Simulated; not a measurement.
## Pd3PtSe8: stable or not

It was reached by relaxing an invented guess, and it needn't be the stable form of this composition.

Computed with DFT PBE, scalar-relativistic, plane waves, PAW. The final run on the 12-atom cell used 420 eV, a Γ-centred 6×6×8 mesh, 0.10 eV smearing and no spin polarisation.

```
Pd Pt Se
1.0
     7.60125    0.00000    0.00000
    -3.80062    6.58287    0.00000
     0.00000    0.00000    5.00836
Pd Pt Se
3 1 8
Cartesian
  3.8006 0.0000 0.0000
  1.9003 3.2914 0.0000
  -1.9003 3.2914 0.0000
  0.0000 0.0000 0.0000
  5.7206 1.0858 3.7081
  3.8006 4.4113 3.7081
  1.8806 1.0858 3.7081
  0.0000 4.3886 3.7496
  3.8006 2.1943 1.2588
  1.9200 5.4971 1.3003
  0.0000 2.1716 1.3003
  -1.9200 5.4971 1.3003
```

Energies over the elements count from the elements' standard structures at the same level, with no fitted energy shifts.

Q: These tests were run: energy against the elements; phonons at Γ; elastic tensor. What do they show?

A:

```tsv
test	result
energy against the elements	−0.30 eV/atom
phonons at Γ	lowest optical mode 88 cm⁻¹
elastic tensor	least eigenvalue 12 GPa
```

It fails none of these tests outright. Whether a mixture of other phases lies lower isn't tested here. Phonons away from Γ weren't computed. Undecided within the accuracy: elastic tensor.

No dispersion correction is applied, so the spacing and binding between layers, chains or molecules are poorly described. Spin–orbit coupling, which can matter for Pt, is left out. The reference form of Se is held partly by dispersion forces, which this level lacks. The run for the phonons used a 6×6×8 k mesh and Fermi–Dirac smearing of 0.15 eV. The run for the elastic tensor used a 6×6×8 k mesh and Fermi–Dirac smearing of 0.15 eV.

Wall-clock times, where recorded: PBE single point (3 runs, 12 atoms), 2 to 7 s each; PBE cell relaxation (12 atoms), 16 s; PBE elastic-constant run (12 atoms), 6.9 min; PBE phonon run, 33 min. They ran on 4 threads of AMD EPYC 9R45 (Zen 5). Launch command: `dft run input.yaml --threads 4 --pin off --max-ram 8192MiB --backend cpu --events-out ev --progress --plain --runs-dir out`. Each time covers all that its run computed. The hosts were shared, so the times are rough. The program was a development build.
